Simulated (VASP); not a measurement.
Set up this calculation in VASP 6.6.1, as the native input.

* Task: band structure
* Functional: PBEsol
* Potentials or basis: VASP PAW PBE potentials, release 64 (In_d, Sb, As)
* Cutoff: 520 eV
* k mesh: 9 × 9 × 9
* Occupations: gaussian, width 0.02 eV
* Spin: no spin polarisation
* Further INCAR settings: ALGO = Normal; EDIFF = 1e-06

Crystal: In2SbAs.

```
In Sb As
1.0
     0.00000   -3.18509   -3.18509
    -3.18509    0.00000   -3.18509
     3.18509    3.18509   -6.37017
In Sb As
2 1 1
Direct
  0.62500 0.62500 0.12500
  0.12500 0.12500 0.62500
  0.50000 0.50000 0.50000
  0.00000 0.00000 0.00000
```

The cell comes from a database or a generator and needn't be the stable form of this composition.

One way to write it, as run:

POSCAR

```
In2SbAs
1.0
    0.0000000000     -3.1850861800     -3.1850861800
   -3.1850861800      0.0000000000     -3.1850861800
    3.1850861800      3.1850861800     -6.3701723700
In Sb As
2 1 1
Direct
    0.6250000000      0.6250000000      0.1250000000
    0.1250000000      0.1250000000      0.6250000000
    0.5000000000      0.5000000000      0.5000000000
    0.0000000000      0.0000000000      0.0000000000
```

INCAR.step1

```
ALGO = Normal ; EDIFF = 1E-6
ENCUT = 520 ; GGA = PS
ISIF = 2 ; ISMEAR = 0
LASPH = T ; LCHARG = T
LREAL = F ; LWAVE = F
NELM = 100 ; PREC = Accurate
SIGMA = 0.02
```

KPOINTS.step1

```
k-points
0
Gamma
  9 9 9
```

INCAR.step2

```
ALGO = Normal ; EDIFF = 1E-6
ENCUT = 520 ; GGA = PS
ICHARG = 11 ; ISIF = 2
ISMEAR = 0 ; LASPH = T
LCHARG = F ; LREAL = F
LWAVE = F ; NELM = 100
PREC = Accurate ; SIGMA = 0.05
```

KPOINTS.step2

```
path GLB1,BZGX,QFP1Z,LP
15
line-mode
reciprocal
 0.0000000000  0.0000000000  0.0000000000  G
 0.0000000000 -0.5000000000  0.0000000000  L

 0.0000000000 -0.5000000000  0.0000000000  L
 0.3749999999 -0.3125000000  0.1875000000  B1

 0.3125000000 -0.3125000000  0.5000000000  B
 0.0000000000  0.0000000000  0.5000000000  Z

 0.0000000000  0.0000000000  0.5000000000  Z
 0.0000000000  0.0000000000  0.0000000000  G

 0.0000000000  0.0000000000  0.0000000000  G
 0.3437500000 -0.3437500000  0.0000000000  X

 0.3437500000 -0.3125000000  0.3437500000  Q
 0.5000000000  0.0000000000  0.5000000000  F

 0.5000000000  0.0000000000  0.5000000000  F
 0.4687500001  0.0000000000  0.6562500000  P1

 0.4687500001  0.0000000000  0.6562500000  P1
 0.0000000000  0.0000000000  0.5000000000  Z

 0.0000000000 -0.5000000000  0.0000000000  L
 0.0000000000 -0.4687500001  0.3437500000  P
```

Potentials or basis: VASP PAW PBE potentials, release 64 (In_d, Sb, As).

Run with:

```sh
$ cat potpaw_PBE.64/In_d/POTCAR potpaw_PBE.64/Sb/POTCAR potpaw_PBE.64/As/POTCAR > POTCAR
$ cp INCAR.step1 INCAR
$ cp KPOINTS.step1 KPOINTS
$ mpirun -np 1 vasp_std > vasp.out
$ cp INCAR.step2 INCAR
$ cp KPOINTS.step2 KPOINTS
$ mpirun -np 1 vasp_std > vasp.out
```

It gave:

```yaml
Band_gap_along_the_path: none (metal or under the smearing width)
```

Caveat: the log is that of the step along the path at fixed density, whose energy, stress, charges and moments have no meaning; spin-orbit coupling is left out, which moves the levels of the heavy elements.

Wall time 5.2 min on 1 thread of Intel(R) Xeon(R) Platinum 8488C (Sapphire Rapids), on a shared host, peak memory 0.56 GiB.
